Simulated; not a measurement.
All numbers below come from DFT PBE, scalar-relativistic, plane waves, PAW. Settings: cutoff 420 eV, Γ-centred meshes spaced at most about 0.3 Å⁻¹, and about 0.25 Å⁻¹ or finer for metals (2π included), Gaussian smearing. No spin polarisation in the final relaxations.

Temperature and zero-point effects are left out. All come from trial cells, and lower structures may exist.

Problem. Order these relaxed structures of Ta₃Ge by energy, lowest first, with the energy over the lowest of them.
A. Space group Pm-3m (No. 221), cubic, a = 4.111 Å. Around Ta lie 4 Ge at 2.91 Å and 8 Ta at 2.91 Å; Ge is surrounded by 12 Ta at 2.91 Å.
B. Space group Pm-3n (No. 223), cubic, a = 5.175 Å. Around Ta lie 2 Ta at 2.59 Å, 4 Ge at 2.89 Å and 8 Ta at 3.17 Å; Ge is surrounded by 12 Ta at 2.89 Å.
C. Space group P4/mmm (No. 123), tetragonal, a = 3.422 Å, c = 5.953 Å. Around Ta on a site of symmetry 4/mmm lie 8 Ta at 2.87 Å, 2 Ge at 2.98 Å and 4 Ta at 3.42 Å; Ta on a site of symmetry 4mm is surrounded by 4 Ge at 2.81 Å, 5 Ta at 2.85–2.87 Å, 1 Ta at 3.10 Å and 4 Ta at 3.42 Å; Ge has 10 Ta at 2.81–2.98 Å and 4 Ge at 3.42 Å.
D. Space group Fm-3m (No. 225), cubic, a = 6.532 Å. Ta on a site of symmetry -43m has 4 Ge at 2.83 Å, 4 Ta at 2.83 Å and 6 Ta at 3.27 Å; around Ta on a site of symmetry m-3m lie 8 Ta at 2.83 Å and 6 Ge at 3.27 Å; around Ge lie 8 Ta at 2.83 Å and 6 Ta at 3.27 Å.

Solution. C (0 meV/atom), B (23 meV/atom), A (106 meV/atom), D (280 meV/atom). Forms: C P4/mmm; B A15 type, Pm-3n; A Cu3Au (L1_2) type, Pm-3m; D BiF3 (D0_3) type, Fm-3m. Counting Ta atoms around Ge (those within 1.25 times the shortest such distance or 1.15 times the sum of covalent radii; a plus sign parts nearer from farther groups): C has Ge 10; B has Ge 12; A has Ge 12; D has Ge 8+6.

Spin–orbit coupling, which can matter for Ta, is left out. With atoms moved at random, P4/mmm and Pm-3n came back. Other cells relaxed within their symmetry can be saddle points. Some candidate types were left out of the draw beforehand, so a known form may be missing.

Cost: 4 of the runs behind this (PBE cell relaxation; inputs of 4 to 8 atoms) took 38 s to 1.8 min of wall time each, on one thread of Arm Neoverse V2. Launch command: `dft run input.yaml --threads 1 --pin off --max-ram 2560MiB --backend cpu --events-out ev --progress --plain --runs-dir out`. The hosts were shared with other jobs. The program was a development build.
